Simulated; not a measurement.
Ga2PN, ordered on the zincblende lattice with 8 atoms a cell, 8 atoms and 72 valence electrons in a cell of about 122 Å³, was run 6 times, each time on 4 threads of Arm Neoverse V2 (shared host). The times are single readings and vary with the host's load.

```csv
run,k mesh,irreducible k,cutoff (eV),plane waves,bands,SCF iterations,wall time,peak host memory (GiB)
"relaxation, PBE",8×4×6,60,420,2463,44,83,75 s,0.57
"relaxation, r2SCAN",6×4×6,48,500,3105,44,37,?,?
"bands, PBE",8×4×6,60,420,2389,42,9,16 s,0.62
"single point, r2SCAN",8×4×6,60,500,3105,42,8,21 s,0.75
"single point, HSE06",4×2×4,18,420,2389,42,24,?,?
"single point, PBE+SOC",8×4×6,60,420,2389,84,10,?,?
```

**Question.** Estimate the missing times and memories.

**Answer.**
```json
{"run": "relaxation, r2SCAN", "wall time": "82 s", "peak host memory (GiB)": "0.78"}
{"run": "single point, PBE+SOC", "wall time": "73 s", "peak host memory (GiB)": "1.8"}
{"run": "single point, HSE06", "wall time": "75 s", "peak host memory (GiB)": "2"}
```

Only the levels marked +SOC include spin-orbit coupling.
